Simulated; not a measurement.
Structure: a 12-atom cell of Hf3TiO8 built on the cubic fluorite structure (relaxed group Cmmm), at its r2SCAN minimum. It is orthorhombic, Cmmm (No. 65); conventional cell a = 7.052 Å, b = 9.996 Å, c = 3.543 Å, 10.41 Å³ an atom. Ti has 8 O at 2.11–2.14 Å; O has 4 Hf at 2.16–2.17 Å; O has 2 Ti at 2.14 Å and 2 Hf at 2.19 Å; Hf has 8 O at 2.16–2.19 Å; O has 1 Ti at 2.11 Å and 3 Hf at 2.18–2.19 Å; Hf has 8 O at 2.17–2.19 Å.

4 runs of the program on this cell differ in the functional (and in the settings that go with it). Levels are in eV from each run's valence top; v1 is the last filled band, c1 the first empty one.

Run A, mean stress +6.0 GPa (compression positive):
```tsv
point	v5	v3	v1	c1	c2	c3
Γ	-1.71	-0.70	0.00	1.70	1.74	3.31
Y	-0.90	-0.88	-0.72	1.91	1.95	3.42
C₀	-1.07	-0.96	-0.70	1.96	1.97	3.58
Z	-1.45	-0.80	-0.21	1.83	2.42	3.32
```

Run B, mean stress -1.2 GPa (compression positive):
```tsv
point	v5	v3	v1	c1	c2	c3
Γ	-1.88	-0.81	-0.04	3.24	3.30	4.74
Y	-1.02	-0.99	-0.87	3.44	3.52	4.85
C₀	-1.20	-1.11	-0.82	3.49	3.53	5.02
Z	-1.61	-0.93	-0.22	3.38	4.00	4.64
```

Run C, mean stress -1.1 GPa (compression positive):
```tsv
point	v5	v3	v1	c1	c2	c3
Γ	-1.91	-0.82	-0.04	3.97	4.04	5.48
Y	-1.04	-1.01	-0.89	4.18	4.27	5.59
C₀	-1.21	-1.13	-0.83	4.23	4.28	5.76
Z	-1.64	-0.95	-0.22	4.12	4.75	5.39
```

Run D, mean stress 0.0 GPa (compression positive):
```tsv
point	v5	v3	v1	c1	c2	c3
Γ	-1.74	-0.72	0.00	2.06	2.10	3.67
Y	-0.93	-0.90	-0.75	2.26	2.30	3.78
C₀	-1.10	-0.99	-0.72	2.30	2.32	3.93
Z	-1.47	-0.82	-0.21	2.18	2.75	3.60
```

**Question.** Match the runs to PBE, r2SCAN, HSE06, PBE0.

**Answer.** A is PBE, B is HSE06, C is PBE0, D is r2SCAN. In order of the gap: PBE 1.70, r2SCAN 2.06, HSE06 3.24, PBE0 3.97 eV. The stress vanishes for r2SCAN, which relaxed the cell.

Note: simulated data, non-magnetic, for a generated structure that need not be the stable one.

No spin-orbit coupling is included; it can move band edges with weight on the heavy atoms by tenths of an eV.

The program warns that its thresholds are loose for a hybrid's stress.

The meshes of the hybrids are coarse, so their gaps aren't converged to the digits shown.

Wall time of the runs with 12 atoms in the input: r2SCAN single point, 12 s; PBE band structure, 13 s; PBE relaxation, 14 s; r2SCAN relaxation, 15 s; HSE06 single point, 1.8 min; PBE0 single point, 3 min. They ran on one NVIDIA H100 GPU, with 2 threads of AMD EPYC 7R13 (Zen 3). Each time covers all that its run computed. The hosts were shared, and the program was a development build.
